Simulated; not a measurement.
Trial structure of Cd2I3, not yet relaxed:

```
Cd I
1.0
     5.91010    0.00000    0.00000
     0.00000    5.91010    0.00000
     0.00000    0.00000    6.11999
Cd I
2 3
Direct
  0.00000 0.50000 0.00000
  0.50000 0.00000 0.00000
  0.00000 0.00000 0.50000
  0.50000 0.50000 0.50000
  0.00000 0.00000 0.00000
```

These are results of an electronic-structure code, DFT PBE, scalar-relativistic, plane waves, PAW, not measurements. Plane waves to 420 eV, a k mesh through Γ of 4×4×4 on the computed 5-atom cell and Gaussian smearing (0.10 eV); no spin polarisation.

Formation energies are uncorrected and refer to the elements' standard structures at the same level.

**Question.** What does a single point on this coarse mesh give?

**Answer.** The pressure is 1.1 GPa (the mean over three directions, positive in compression), the largest force is 0.00 eV/Å (symmetry fixes the atoms), and the energy is +0.27 eV/atom against the elements. The shortest distance is 2.96 Å.

**Question.** How much does it gain on relaxing, and where does it end?

**Answer.** Relaxing gains under 0.1 eV/atom (the start's value is from the coarse mesh, so the gain is rough) in 11 ionic steps and ends at +0.19 eV/atom on the finer mesh. The symmetry stays P4/mmm (No. 123). The volume per atom grows by 5.7 %, from 42.8 to 45.2 Å³. The shortest distance goes from 2.96 Å (Cd–I) to 3.04 Å (Cd–I). Conventional cell: a = 6.085 Å, c = 6.103 Å. Cd is surrounded by 2 I at 3.04 Å, 4 Cd at 4.30 Å and 8 I at 4.31 Å; I on its first site has 2 I at 3.05 Å, 4 I at 4.30 Å and 8 Cd at 4.31 Å; I on its second site has 4 I at 4.30 Å and 8 Cd at 4.31 Å (long contacts); 1 more site not described.

The last run used a 6×6×6 mesh for its 5-atom cell and Gaussian smearing of 0.10 eV. These runs have no spin–orbit coupling, which can matter for I. An odd number of electrons in the primitive cell allows no gap without spin; a larger cell or a magnetic state could open one. The reference form of I is held partly by dispersion forces, which this level lacks. The relaxation can't lower the symmetry of the start. A structure relaxed within its symmetry needn't be a true minimum. Another cell of Cd2I3 relaxed alike, in P-3m1, lies 0.60 eV/atom lower, so this cell isn't the stable form at this level.

Wall times with 5 atoms in the input, where recorded: PBE single point, 5.6 s; PBE cell relaxation (3 runs), 33 s to 2 min each. They ran on one thread of AMD EPYC 9R14 (Zen 4). Launch command: `dft run input.yaml --threads 1 --pin off --max-ram 2560MiB --backend cpu --events-out ev --progress --plain --runs-dir out`. The times give a sense of scale, and aren't a controlled comparison. The hosts were shared with other jobs. The program was a development build.
